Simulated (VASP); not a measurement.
Input of a VASP 6.6.1 run:

File POSCAR:

```
SrTe
1.0
   -0.1348389112      3.5899928904      3.5899928904
    3.5899928904     -0.1348389112      3.5899928904
    3.5899928904      3.5899928904     -0.1348389112
Sr Te
1 1
Direct
   -0.0048301918     -0.0048301918     -0.0048301918
    0.2548301918      0.2548301918      0.2548301918
```

The input INCAR.step1:

```
SYSTEM = SrTe
PREC     = Accurate       ! precision mode
ENCUT    = 520            ! plane-wave cutoff, eV
EDIFF    = 1E-5           ! SCF threshold, eV
ISMEAR   = 0              ! smearing method
SIGMA    = 0.01           ! smearing width, eV
LREAL    = .FALSE.        ! projectors in reciprocal space
LASPH    = .TRUE.         ! aspherical terms in the spheres
NELM     = 100            ! most SCF steps
ALGO     = Normal         ! electronic algorithm
ISIF     = 2              ! what is computed and relaxed
LWAVE    = .TRUE.         ! write WAVECAR
LCHARG   = .FALSE.        ! write CHGCAR
GGA      = PE             ! functional
NBANDS   = 15             ! bands
```

INCAR.step2

```
SYSTEM = SrTe
PREC     = Accurate       ! precision mode
ENCUT    = 520            ! plane-wave cutoff, eV
EDIFF    = 1E-6           ! SCF threshold, eV
ISMEAR   = 0              ! smearing method
SIGMA    = 0.01           ! smearing width, eV
LREAL    = .FALSE.        ! projectors in reciprocal space
LASPH    = .TRUE.         ! aspherical terms in the spheres
NELM     = 100            ! most SCF steps
ALGO     = Normal         ! electronic algorithm
ISIF     = 2              ! what is computed and relaxed
LWAVE    = .FALSE.        ! write WAVECAR
LCHARG   = .FALSE.        ! write CHGCAR
GGA      = PE             ! functional
LHFCALC  = .TRUE.         ! exact exchange
HFSCREEN = 0.2079         ! screening, 1/A
PRECFOCK = Normal       
ISTART   = 1            
NBANDS   = 15             ! bands
```

File KPOINTS:

```
Automatic mesh
0
G
  4 4 4
  0 0 0
```

Potentials or basis: VASP PAW PBE potentials, release 64 (Sr_sv, Te).

Command:

```sh
$ cat potpaw_PBE.64/Sr_sv/POTCAR potpaw_PBE.64/Te/POTCAR > POTCAR
$ cp INCAR.step1 INCAR
$ mpirun -np 1 vasp_std > vasp.out
$ cp INCAR.step2 INCAR
$ mpirun -np 1 vasp_std > vasp.out
```

(1) Predict the band gap on the k mesh.

(2) Predict the pressure.

(3) What does it give for the largest force?

Answers

(1) 3.57 eV, indirect (least direct gap 3.65 eV).

(2) 1.3 GPa.

(3) 0.007 eV/Å.

Caveat: the PAW data sets were made with another functional, which shifts forces and pressure a little; spin-orbit coupling is left out, which moves the levels of the heavy elements.

The HSE06 single point behind this (2 atoms in its input) took 7.6 min (wall time) on one MPI rank of Intel Xeon 6975P-C (Granite Rapids). The host was shared with other jobs.
